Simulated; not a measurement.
Theory: DFT PBE, scalar-relativistic, plane waves, PAW. Settings: cutoff 420 eV, Γ-centred meshes spaced at most about 0.3 Å⁻¹ (2π included), Gaussian smearing. No spin polarisation.

These are static total energies at zero pressure.

Two forms of Ga₂SbN₃ were relaxed alike.

A.

```xyz
12
Lattice="5.1922 -2.8878 0.0000 5.1922 2.8878 0.0000 0.0000 0.0000 5.5509" Properties=species:S:1:pos:R:3 pbc="T T T"
Ga    3.3610   -0.9934    2.7887
Ga    3.3610    0.9934    0.0133
Ga    7.0233    0.9934    0.0133
Ga    7.0233   -0.9934    2.7887
Sb    5.1922    1.7147    3.0912
Sb    5.1922   -1.7147    0.3157
N     3.1569    0.7570    3.6361
N     7.2274    0.7570    3.6361
N     5.1922   -1.8635    2.5260
N     3.1569   -0.7570    0.8607
N     7.2274   -0.7570    0.8607
N     5.1922    1.8635    5.3014
```

B.

```xyz
12
Lattice="2.8806 -5.5051 0.0000 2.8806 5.5051 0.0000 -2.0114 0.0000 5.2329" Properties=species:S:1:pos:R:3 pbc="T T T"
Ga    1.8689    2.9044    2.6359
Ga    2.8746   -2.9044    0.0195
Ga    1.8463   -4.5726    2.6335
Ga    2.8520    4.5726    0.0171
Sb    0.9155    1.1089    5.1560
Sb    1.9212   -1.1089    2.5395
N     1.9018    3.0141    4.6120
N     2.9075   -3.0141    1.9956
N     1.9848   -1.5125    4.5450
N     2.9905    1.5125    1.9285
N    -0.2507   -0.8584    2.0033
N    -1.2564    0.8584    4.6197
```

Question: Which would you expect to be lower, and how large is the difference?

Answer: A is lower, by 45 meV/atom. A has space group Cmc2_1 (No. 36), 13.9 Å³/atom and a gap of 1.54 eV on its mesh; B has space group Cc (No. 9), 13.8 Å³/atom and a gap of 1.05 eV. Counting N atoms around Ga and Sb (those within 1.25 times the shortest such distance or 1.15 times the sum of covalent radii, 1.27 where that leaves under three), A has Ga 4, Sb 4 and B has Ga 4, Sb 3. Even the lower one lies +0.04 eV/atom against the reference forms of the elements (uncorrected), a margin that errors in the energy of the gaseous reference can exceed. In A, around Ga lie 4 N at 1.94–2.04 Å; around Sb lie 4 N at 2.22–2.31 Å; N on a site of symmetry 1 is surrounded by 3 Ga at 1.94–1.96 Å and 1 Sb at 2.31 Å; 1 more site not described. In B, Ga on its first site has 4 N at 1.92–2.00 Å; Sb has 1 N at 2.05 Å and 2 N at 2.21–2.25 Å; N on its first site is surrounded by 3 Ga at 1.98–1.99 Å and 1 Sb at 2.21 Å; 3 more sites not described. Both come from invented guesses.

Spin–orbit coupling, which can matter for Sb, is left out. Kohn–Sham gaps at this level usually fall short of measured ones. The missing spin–orbit coupling can work the other way here. Cells relaxed within their symmetry can be saddle points.
